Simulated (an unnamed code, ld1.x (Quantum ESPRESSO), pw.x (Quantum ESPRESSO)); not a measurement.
niobium (Nb): does the TM potential hold in the solid?

niobium (Nb), norm-conserving Troullier–Martins (Kleinman–Bylander form), made with ld1.x (Quantum ESPRESSO) 7.5 (PBEsol, scalar-relativistic). Core [Kr], reference 4d4 5s1 5p0. Waves: 5p (bound, empty): rc 4.20 bohr; 4d (bound): rc 1.45 bohr; 5s (bound): rc 2.25 bohr. Local part: the s channel. Core correction: Bessel-smoothed model core inside 0.80 bohr.

Atomic tests: cutoffs needed: 40 Ry and 55 Ry (the cutoffs (Ry, on a coarse ladder) from which the occupation-weighted sum of valence levels, in a spherical-Bessel basis at the reference potential, stays within 10 and 1 mRy of its value at 400 Ry); ghost test: no extra level below or beside the all-electron valence levels (p, d, s, f tested) (spherical-Bessel basis up to 400 Ry, 20 bohr box); configuration tests: 1 of 7 tests not solved or not reliable.

Crystal test: fcc Nb in pw.x 7.5, no spin, 14³ k-points, Fermi–Dirac smearing 0.01 Ry, cutoffs 70/280 Ry. The reference is all-electron LAPW (unnamed code) with the same functional, mesh and smearing; V0 and B0 come from Birch–Murnaghan fits to the pressures at five volumes. Errors are pseudo minus all-electron; Δ is the rms difference of the E(V) curves that follow from these fits, minima aligned, over ±6 % about the mean V0. Mesh and smearing are coarse, so the numbers serve the comparison and aren't converged zero-temperature values; the lattice is a test structure that the element need not adopt.

All-electron: a0 = 4.172 Å (V0 = 18.15 Å³/atom), B0 = 173.4 GPa.

Q: How far does the potential miss the all-electron equation of state?

A: mean pressure error (GPa): +5.23; a0 (Å): 4.211; a0 error (%): +0.93; B0 error (%): +1.2; Δ (meV/atom): 19.7. The largest radius (4.20 bohr) exceeds half the bond length (2.79 bohr), so the spheres overlap, which is one possible source of error among others. This is a poor potential for the solid. Atomic configuration tests: 1 of 7 tests not solved or not reliable. The logarithmic derivative shows an extra or strongly shifted pseudo pole above the reference energy (s near 1.32 Ry).

| V (Å³/atom) | P all-electron (GPa) | P pseudo (GPa) |
| --- | --- | --- |
| 17.222 | 10.03 | 16.38 |
| 17.675 | 4.84 | 10.58 |
| 18.128 | 0.22 | 5.39 |
| 18.581 | -3.89 | 0.80 |
| 19.034 | -7.55 | -3.32 |

Q: At the middle volume, how do free energy and pressure move when the wave cutoff is lowered (ecutrho kept at four times it)?

A:

```
cutoff (Ry)  shift of F (meV/atom)  shift of P (GPa)
         32                 +293.0            -11.72
         42                  +68.9             -1.58
         56                   +0.9             -0.51
```

The run at the middle volume (104 k-points, 7 iterations) took about 12 s on one core of a shared host (Neoverse-V1, 32 threads, 247 GiB, load 14).
